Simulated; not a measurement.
Input

```yaml
crystal:
  lattice:
    - [2.2924582305, 1.3235513765, 4.0467531177]
    - [-2.2924582305, 1.3235513765, 4.0467531177]
    - [0.0, -2.647102753, 4.0467531177]
  atoms:
    - { symbol: Bi, position: [0.2337113826, 0.2337113826, 0.2337113826] }
    - { symbol: Bi, position: [0.7662886174, 0.7662886174, 0.7662886174] }
hamiltonian:
  xc: pbe
  pseudopotentials:
    kind: paw
    paw:
      Bi: "pseudopotentials/Bi.paw"
basis:
  ecutwfc: 420
  fft_grid_basis: typed
kpoints:
  mp_grid: { grid: [8, 8, 8], shift: [0, 0, 0] }
magnetization:
  spin_polarized: false
scf:
  occupations: { method: gaussian, width: 0.03 }
  lower_state_search: "off"
output:
  stress: true
```

Terminal output

```
Engine: dft, x86_64-unknown-linux-gnu
Pseudopotentials: kind: paw
Pseudopotential: Bi, paw, valence charge 15, recommended cutoff 420 eV (normal) 
Functional definition: PBE
  parameter kappa = 0.804
  parameter beta = 0.06672455060314922
  exchange = pbe_x(kappa = kappa, mu = beta*pi^2/3)
  correlation = pbe_c(beta = beta)
Crystal: 2 atoms, lattice volume = 73.672 Å³
Basis set: ecut = 420 eV, 1465 PW (Γ)
Bands: 19, of which v1, the nominal top of the filled ones, is band 15 counted from 1 (14 counted from 0)
Symmetry: 12 space group operations
Space group: R-3m (ITA 166), of the structure as read, at distance tolerance 4.2e-5 Å
k-points: 65 of 512
Non-local potential: Bi, projectors of the file, l = 0: 2, l = 1: 2, l = 2: 2, l = 3: 2
PAW form: soft (Blöchl's): semilocal exchange-correlation on the pseudo side does not see the compensation charge
PAW one-centre angular grid: Bi, 590 points (default); XC on 64 Gauss nodes
Initial density: superposition of atomic densities (neutral atoms: chi_scale 0, normalization atom), corrected by the library's trained network
Initial wavefunctions: pseudopotential atomic-orbital guess
Functional: x = pbe(κ = 0.804, μ = 0.2195149727645171), c = pbe(β = 0.06672455060314922)
SCF iter   1: F=—  HF=-24793.110564 eV  |F-HF|=—  |Δ(HF+E_count)|=         —  Δρ=1.09e-3  dr2=7.91e-4  ethr=1.77e-3  ⟨swp⟩=6.6  Hψ=6362  notcnv=0
SCF iter   2: F=—  HF=-24793.110087 eV  |F-HF|=—  |Δ(HF+E_count)|=   4.76e-4  Δρ=5.36e-4  dr2=1.79e-4  ethr=2.64e-6  ⟨swp⟩=2.5  Hψ=2864  notcnv=0
SCF iter   3: F=—  HF=-24793.110169 eV  |F-HF|=—  |Δ(HF+E_count)|=   8.22e-5  Δρ=2.35e-4  dr2=2.54e-5  ethr=5.97e-7  ⟨swp⟩=2.9  Hψ=2194  notcnv=0
SCF iter   4: F=—  HF=-24793.110190 eV  |F-HF|=—  |Δ(HF+E_count)|=   2.09e-5  Δρ=4.06e-5  dr2=1.01e-6  ethr=8.46e-8  ⟨swp⟩=2.0  Hψ=1561  notcnv=0
iter 5 did not close the SCF: its close was put off for the readings that it lacked (scf_convergence_deferred on its scf_iter line)
SCF iter   5: F=-24793.110191 eV  HF=-24793.110191 eV  |F-HF|=3.27e-8  |Δ(HF+E_count)|=   2.07e-7  Δρ=7.50e-6  dr2=3.39e-8  ethr=3.35e-9  ⟨swp⟩=2.0  Hψ=2211  notcnv=0
SCF iter   6: F=-24793.110191 eV  HF=-24793.110191 eV  |F-HF|=8.88e-10  |Δ(HF+E_count)|=   1.71e-8  Δρ=1.27e-6  dr2=1.46e-9  ethr=1.13e-10  ⟨swp⟩=2.9  Hψ=4892  notcnv=0
SCF 1 converged in 6 iterations: F = -24793.110191 eV  dr2 = 1.46e-9
SCF converged after 6 iterations
Free energy (F): -24793.110191 eV
Harris-Foulkes:  -24793.110191 eV  (|F-HF|=8.88e-10)
Internal energy: -24793.109855 eV  (E = F + TS)
E sigma→0 (E₀):  -24793.110023 eV
Entropy (-TS):   -0.000335 eV (-0.168 meV/atom)
Fermi energy:    9.017317 eV
--- Per-component energies (eV) ---
  E_band       = -235.669799
  E_kinetic    = 603.890869
  E_local      = -3182.443049  (includes V_loc(G=0)·N_el)
  E_nonlocal   = 1118.892347
  E_hartree    = 1041.869230
  E_xc         = -301.772443
  E_vxc        = -287.467677  (∫ρ·V_xc dr)
  E_paw        = -21326.462990  (= ΣΔE_a)
  E_vpaw       = -572.278365  (= ΣTr[D̂ρ^β])
  E_aug_tail   = -0.000875  (compensation charges beyond the density's cutoff)
  E_ewald      = -2747.082945
  E_smearing   = -0.000335  (= −TS)
  E_closure    = 0.000000  (closes the sum)
  Σ components = -24793.110191   (vs F -24793.110191, Δ=0.00e0)
--- Stress (GPa, compression-positive) ---
       -0.001425      -0.000000      -0.000000
       -0.000000      -0.001425       0.000000
       -0.000000      -0.000000      -0.042300
  P = ⅓ Tr σ = -0.0151 GPa (-0.151 kbar)
```

Launched by

```sh
dft run input.yaml --threads 1 --pin off --max-ram 3584MiB --backend cpu --events-out ev --progress --plain --runs-dir out
```

On 1 thread of Intel(R) Xeon(R) Platinum 8259CL CPU @ 2.50GHz (Skylake/Cascade Lake) (shared host) this took about 5.7 s of wall time and 5.7 s of CPU time.
